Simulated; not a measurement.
# SrTe: the band gap up the ladder of functionals

An exercise on one series of results from a longer session: the logs are not shown, and one member is left open.

The runs shown are made with an electronic-structure code. PAW datasets, plane waves. The calculation is spin-unpolarised, and the structure need not be a phase that has been made.

### The structure to begin with

The cell was relaxed beforehand with r2SCAN.

In-plane lattice: a = 5.434 Å, b = 5.434 Å, γ = 120.0°; thickness between the outer nuclei 0.00 Å. Around Sr lie 3 Te at 3.14 Å; around Te lie 3 Sr at 3.14 Å.

The structure in full:

```xyz
2
Lattice="5.4335 0.0000 0.0000 -2.7168 4.7056 0.0000 0.0000 0.0000 24.6000" Properties=species:S:1:pos:R:3 pbc="T T F"
Sr    0.0000    3.1371    8.2003
Te    2.7168    1.5685    8.1997
```
Two periodic directions, a and b.

The first run:

input.yaml reads:

```yaml
crystal:
  lattice:
    - [5.4335381634, 0.0, 0.0]
    - [-2.7167690817, 4.7055820819, 0.0]
    - [0.0, 0.0, 24.6]
  atoms:
    - { symbol: Sr, position: [0.3333333333, 0.6666666667, 0.3333463989] }
    - { symbol: Te, position: [0.6666666667, 0.3333333333, 0.3333202677] }
  periodic: [true, true, false]
kpoints:
  mp_grid: { grid: [6, 6, 1] }
  band_path:
    path:
      - [0, 0, 0]
      - [0.5, 0, 0]
      - [0.3333333333333, 0.3333333333333, 0]
      - [0, 0, 0]
    npoints: 10
hamiltonian:
  xc: pbe
scf:
  occupations: { method: fermi_dirac, width: 0.02 }
  n_extra_bands: 4
output:
  forces: true
  stress: true
  eigenvalues: true
  write_density: true
  write_potential: true
  elf: true
  volumetric_format: npy
```

On the command line:

```
$ dft run input.yaml --threads 2 --pin off --max-ram 20275MiB --backend cpu --events-out ev --progress --plain --runs-dir out
```

Among the steps run: PBE band path; r2SCAN; HSE06; PBE+SOC; Single point with PBE0; LDA; HSE06+SOC; Single point with r2SCANh; LC-ωPBE at the same geometry.

One table of the session follows, with a row left open; its other results are not shown here.

| level | gap (eV) |
| --- | --- |
| PBE | 2.63 |
| r2SCAN | 3.22 |
| HSE06 | ? |
| PBE+SOC | 2.50 |
| PBE0 | 4.08 |
| LDA | 2.50 |
| HSE06+SOC | 3.25 |
| r2SCANh | 3.69 |
| LC-ωPBE | 7.83 |

Q: Estimate the row for HSE06 from the others.

As computed: gap (eV): 3.38. In the column «gap (eV)» it lies between HSE06+SOC (3.25) and r2SCANh (3.69).

Meshes: PBE 6×6×1, r2SCAN 6×6×1, HSE06 6×6×1, PBE+SOC 6×6×1, PBE0 6×6×1, LDA 6×6×1, HSE06+SOC 6×6×1, r2SCANh 6×6×1, LC-ωPBE 6×6×1.

In words: PBE+SOC gives the least gap, 2.50 eV, and LC-ωPBE the largest, 7.83 eV. PBE reaches 78 % of the HSE06 value, and r2SCAN 95 %. PBE0 lies 0.70 eV above HSE06, which differs from it by screening the long-range exchange.

Limits of these values: Warnings in the runs' records: stress exchange threshold loose, stress scf threshold loose, xc potential rough in thin density.

Timing: 9 timed runs behind this (inputs of 2 atoms) needed 5.2 to 73 s of wall time each (median 35 s), on 2 threads of AMD EPYC 7R13 (Zen 3), plus one NVIDIA H100 GPU for 6 of the runs. Among them: LDA single point, 5.4 s on 2 threads; PBE band structure, 9.4 s on 2 threads; r2SCAN single point, 13 s on 2 threads; PBE0 single point, 39 s on one NVIDIA H100 GPU, with 2 threads; LC-wPBE single point, 52 s on one NVIDIA H100 GPU, with 2 threads; r2SCANh single point, 73 s on one NVIDIA H100 GPU, with 2 threads. This isn't a like-for-like benchmark. The hosts were shared, so the times are rough. The program was a development build.
